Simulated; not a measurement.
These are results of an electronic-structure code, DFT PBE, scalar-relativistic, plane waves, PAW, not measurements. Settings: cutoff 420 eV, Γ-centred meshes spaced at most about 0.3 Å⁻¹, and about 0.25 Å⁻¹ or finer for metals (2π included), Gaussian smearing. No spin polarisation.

These are static total energies at zero pressure.

Compare these two cells of NaSr₂, each relaxed at this level.

A.

Space group I4/mmm (No. 139). a = 4.415 Å, b = 4.415 Å, c = 15.106 Å, α = 90.00°, β = 90.00°, γ = 90.00°
```json
{"atom": "Na", "site": "2a", "symmetry": "4/mmm", "x": "0.0000", "y": "0.0000", "z": "0.0000"}
{"atom": "Sr", "site": "4e", "symmetry": "4mm", "x": "0.5000", "y": "0.5000", "z": "0.1544"}
```

B.

Space group P6_3/mmc (No. 194). a = 6.551 Å, b = 6.551 Å, c = 7.992 Å, α = 90.00°, β = 90.00°, γ = 120.00°
| atom | site | symmetry | x | y | z |
| --- | --- | --- | --- | --- | --- |
| Na | 2c | -6m2 | 0.6667 | 0.3333 | 0.7500 |
| Sr | 2d | -6m2 | 0.3333 | 0.6667 | 0.7500 |
| Sr | 2a | -3m. | 0.0000 | 0.0000 | 0.5000 |

Task: Which would you expect to be lower, and how large is the difference?

Result: A is lower, by 28 meV/atom. A has Na and Sr ordered on bcc sites, space group I4/mmm (No. 139), 49.1 Å³/atom and no gap on its mesh; B has the Ni2In type, space group P6_3/mmc (No. 194), 49.5 Å³/atom and no gap. Counting all near atoms (those within 1.25 times the shortest distance at each site; a plus sign parts nearer from farther groups; a slash parts the counts of unlike sites), A has Na 8+4, Sr 13 and B has Na 11, Sr 11/14. In A, Na has 8 Sr at 3.90 Å and 4 Na at 4.41 Å; around Sr lie 4 Na at 3.90 Å and 9 Sr at 4.25–4.67 Å. In B, Na has 5 Sr at 3.78–4.00 Å and 6 Sr at 4.28 Å; around Sr on a site of symmetry -6m2 lie 5 Na at 3.78–4.00 Å and 6 Sr at 4.28 Å; Sr on a site of symmetry -3m is surrounded by 2 Sr at 4.00 Å, 6 Na at 4.28 Å and 6 Sr at 4.28 Å. Both come from invented guesses.

For metals, differences of a few meV/atom aren't resolved. Cells relaxed within their symmetry can be saddle points.
